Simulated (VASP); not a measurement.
A VASP 6.6.1 single-point calculation on MgCl2

INCAR

```
IBRION = -1
EDIFF = 1E-7
NELM = 120
ISIF = 2
LWAVE = .FALSE.
SIGMA = 0.02
NBANDS = 10
ISMEAR = -1
LASPH = .TRUE.
GGA = PE
AMIX = 0.6
LREAL = .FALSE.
LCHARG = .FALSE.
ENCUT = 520
NSW = 0
PREC = Accurate
```

KPOINTS

```
KPOINTS created by Atomic Simulation Environment
0
Gamma
8 8 8
0 0 0
```

POSCAR

```
Mg Cl
 1.0000000000000000
     1.7657080631221609    1.0194320255705391    5.6893065960970137
    -1.7657080631221609    1.0194320255705391    5.6893065960970137
     0.0000000000000000   -2.0388640510910774    5.6893065961059728
 Mg  Cl
   1   2
Cartesian
 -0.0000000000000000  0.0000000000000000  0.0000000000000000
  0.0000000000000000  0.0000000000125997  4.3009109972216475
  0.0000000000000000  0.0000000000374013 12.7670087910783536
```

The recommended PBE PAW datasets give the neutral cell 16 valence electrons.

Command

```
mpirun -np 1 vasp_std
```

OSZICAR

```
N       E                     dE             d eps       ncg     rms          rms(c)
DAV:   1     0.104320755240E+03    0.10432E+03   -0.72572E+03  1308   0.136E+03
DAV:   2    -0.453030683940E+01   -0.10885E+03   -0.10361E+03  2184   0.225E+02
DAV:   3    -0.108478058201E+02   -0.63175E+01   -0.62870E+01  1536   0.692E+01
DAV:   4    -0.109426630116E+02   -0.94857E-01   -0.94725E-01  1530   0.945E+00
DAV:   5    -0.109449446995E+02   -0.22817E-02   -0.22791E-02  1478   0.146E+00    0.482E+00
DAV:   6    -0.106384252646E+02    0.30652E+00   -0.12301E+00  1416   0.790E+00    0.342E+00
DAV:   7    -0.106455913748E+02   -0.71661E-02   -0.25318E-02  1498   0.156E+00    0.156E+00
DAV:   8    -0.106480336061E+02   -0.24422E-02   -0.62170E-03  1452   0.880E-01    0.146E-01
DAV:   9    -0.106480057317E+02    0.27874E-04   -0.11591E-04  1516   0.114E-01    0.543E-02
DAV:  10    -0.106480036969E+02    0.20348E-05   -0.11736E-05  1480   0.334E-02    0.116E-02
DAV:  11    -0.106480042069E+02   -0.51005E-06   -0.12802E-06  1482   0.123E-02    0.570E-03
DAV:  12    -0.106480041287E+02    0.78208E-07   -0.54302E-08   988   0.267E-03
   1 F= -.10648004E+02 E0= -.10648004E+02  d E =-.609360E-11
```

From OUTCAR

```
k-points           NKPTS =     65   k-points in BZ     NKDIM =     65   number of bands    NBANDS=     10

   NELECT =      16.0000    total number of electrons

   dimension x,y,z NGX =    48 NGY =   48 NGZ =   48
   dimension x,y,z NGXF=    96 NGYF=   96 NGZF=   96

  energy-cutoff  :      520.00
  volume of cell :       61.45
      direct lattice vectors                 reciprocal lattice vectors
     1.765708063  1.019432026  5.689306596     0.283172519  0.163489730  0.058589448
    -1.765708063  1.019432026  5.689306596    -0.283172519  0.163489730  0.058589448
     0.000000000 -2.038864051  5.689306596     0.000000000 -0.326979460  0.058589448

 k-points in reciprocal lattice and weights: KPOINTS created by Atomic Simulation Env
   0.00000000  0.00000000  0.00000000       0.002
   0.12500000  0.00000000  0.00000000       0.012
   0.25000000  0.00000000  0.00000000       0.012
   0.37500000 -0.00000000  0.00000000       0.012
   0.50000000  0.00000000  0.00000000       0.006
   0.12500000  0.12500000  0.00000000       0.012
   0.25000000  0.12500000  0.00000000       0.023
   0.37500000  0.12500000  0.00000000       0.023
   ...

 E-fermi :   1.3766

 k-point     1 :       0.0000    0.0000    0.0000
  band No.  band energies     occupation
      1     -13.1603      2.00000
      2     -12.2097      2.00000
      3      -2.6597      2.00000
      4       0.2808      2.00000
      5       0.2808      2.00000
      6       0.7714      2.00000
      7       0.7714      2.00000
      8       0.9842      2.00000
      9       6.8297      0.00000
     10       8.1222      0.00000

 k-point     2 :       0.1250    0.0000    0.0000
  band No.  band energies     occupation
      1     -13.0584      2.00000
      2     -12.1701      2.00000
      3      -2.5151      2.00000
      4      -0.2016      2.00000
      5       0.1864      2.00000
      6       0.2342      2.00000
      7       0.6665      2.00000
      8       0.9031      2.00000
      9       7.4682      0.00000
     10       8.7214      0.00000

 k-point     3 :       0.2500    0.0000    0.0000
  band No.  band energies     occupation
      1     -12.7857      2.00000
      2     -12.0841      2.00000
      3      -2.1530      2.00000
      4      -1.1808      2.00000
      5      -0.7441      2.00000
      6      -0.0248      2.00000
      7       0.4267      2.00000
      8       0.6251      2.00000
      9       8.4842      0.00000
     10       9.2042      0.00000

 k-point     4 :       0.3750   -0.0000    0.0000
  band No.  band energies     occupation
      1     -12.4421      2.00000
      2     -12.0411      2.00000
      3      -2.2290      2.00000
      4      -1.8095      2.00000
      5      -1.1065      2.00000
      6      -0.2161      2.00000
      7       0.1476      2.00000
      8       0.2031      2.00000
      9       8.3457      0.00000
     10       9.2891      0.00000

 k-point     5 :       0.5000    0.0000    0.0000
  band No.  band energies     occupation
      1     -12.2082      2.00000
      2     -12.1053      2.00000
      3      -2.5232      2.00000
      4      -2.0456      2.00000
      5      -0.6537      2.00000
      6      -0.3578      2.00000
      7      -0.2903      2.00000
      8       0.1146      2.00000
      9       8.1817      0.00000
     10       9.2380      0.00000

 ...

  Total        1.8966853      1.8966853      1.4187928      0.0000000     -0.0000000      0.0000000
  in kB       49.4558977     49.4558977     36.9948947      0.0000000     -0.0000000      0.0000000
  external PRESSURE =      45.3022300 kB  Pullay stress =       0.0000000 kB

 POSITION                                       TOTAL-FORCE (eV/Angst)
 -----------------------------------------------------------------------------------
      0.00000      0.00000      0.00000         0.000000      0.000000      0.000000
      0.00000      0.00000      4.30091        -0.000000     -0.000000     -0.038330
      0.00000      0.00000     12.76701        -0.000000      0.000000      0.038330
 -----------------------------------------------------------------------------------
    total drift:                                0.000000      0.000000     -0.000000

  FREE ENERGIE OF THE ION-ELECTRON SYSTEM (eV)
  ---------------------------------------------------
  free  energy   TOTEN  =       -10.6480041287 eV

  energy  without entropy=      -10.6480041287  energy(sigma->0) =      -10.64800413
```

It converged. Results: gap between bands v and c on the k mesh 5.85 eV; least direct gap on the k mesh 5.85 eV; pressure 4.5 GPa; largest force 0.04 eV/Å. Band v is the last that the valence electrons fill when counted band by band, and c is the next.

On sound settings PBE gives a gap of 5.85 eV on its mesh and a pressure of 4.5 GPa for the intended cell.

The run took about 32 s on one core of a shared host (Intel Xeon 6975P-C) and held 0.29 GiB at most.
